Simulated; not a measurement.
# LaI2 (MoSi2 type): zero-pressure volume and bulk modulus with PBE + D3(BJ)

One table from this session's results is given with a row withheld; the runs are named, their logs left out.

Computed with an electronic-structure code (DFT PBE + D3(BJ), scalar-relativistic, plane waves, PAW, unless a step's input says otherwise).

2 further runs of the same task are left out: 1 that didn't finish, 1 set aside as unsound or not needed.

## Starting point

The structure is tetragonal, space group I4/mmm (No. 139). The conventional cell has a = 3.915 Å, b = 3.915 Å, c = 14.023 Å, α = 90.00°, β = 90.00°, γ = 90.00°. La (site symmetry 4/mmm) has 8 I at 3.35 Å as nearest neighbours. I (site symmetry 4mm) is surrounded by 4 La at 3.35 Å.

Coordinates:

```
CELL_PARAMETERS angstrom
-1.95732 1.95732 7.01127
1.95732 -1.95732 7.01127
1.95732 1.95732 -7.01127
ATOMIC_POSITIONS crystal
La 0.00000 0.00000 0.00000
I 0.36551 0.36551 0.00000
I 0.63449 0.63449 0.00000
```

At PBE, an earlier run found 1.32 GPa for this cell of 35.815 Å³/atom (8×8×8 mesh), no gap.

The first run:

The input, input.yaml:

```yaml
crystal:
  lattice:
    - [-1.9573229483, 1.9573229483, 7.0112651678]
    - [1.9573229483, -1.9573229483, 7.0112651678]
    - [1.9573229483, 1.9573229483, -7.0112651678]
  atoms:
    - { symbol: La, position: [0.0, 0.0, 0.0] }
    - { symbol: I, position: [0.3655108962, 0.3655108962, 0.0] }
    - { symbol: I, position: [0.6344891038, 0.6344891038, 0.0] }
basis:
  ecutwfc: 420
  ecutrho_ratio: 4
kpoints:
  mp_grid: { grid: [8, 8, 8] }
hamiltonian:
  xc: pbe
  dispersion: d3bj
scf:
  occupations: { method: gaussian, width: 0.05 }
output:
  forces: true
  stress: true
  eigenvalues: true
relax:
  f_tol: 0.02
  max_steps: 40
  cell: { stress_tol: 0.2, fix: [volume] }
```

Command:

```sh
$ dft run input.yaml --threads 4 --pin off --max-ram 6144MiB --backend cpu --events-out ev --progress --plain --runs-dir out
```

Among the steps run: At the given cell; Stepping to 35.663 Å³/atom; Stepping to 34.972 Å³/atom; Stepping to 34.703 Å³/atom; Volume × 0.98 of the new zero; Volume × 1.02 of the new zero; Volume × 0.96 of the new zero; Volume × 1.04 of the new zero.

One table of the session follows, with a row left open; its other results are not shown here.

It belongs to the step «Energy and pressure against volume». 

```
volume (Å³/atom)  energy (meV/atom)  pressure (GPa)
          33.314               4.53            1.12
          34.008               1.07            0.52
          34.703               0.00            0.00
          35.397                  ?               ?
          36.091               3.56           -0.77
```

Estimate the missing values for volume (Å³/atom) = 35.397.

Worked estimate for «energy (meV/atom)». A straight line through the neighbours (34.703, 0.00) and (36.091, 3.56) gives 0.00 + (3.56 − 0.00) × (35.397 − 34.703) / (36.091 − 34.703) = 1.78; a parabola fitted to 3 rows on both sides gives 0.83.

The run gave: energy (meV/atom): 0.97; pressure (GPa): -0.44. In «energy (meV/atom)» the line misses by +0.81 and the parabola by -0.14.

Time and hardware: 9 of the runs behind this (inputs of 3 atoms) took 7.9 to 34 s of wall time each (median 9.9 s), on 4 threads of Arm Neoverse V2. Of these: PBE fixed-volume relaxation, 34 s. The hosts were shared with other jobs. The program was a development build.
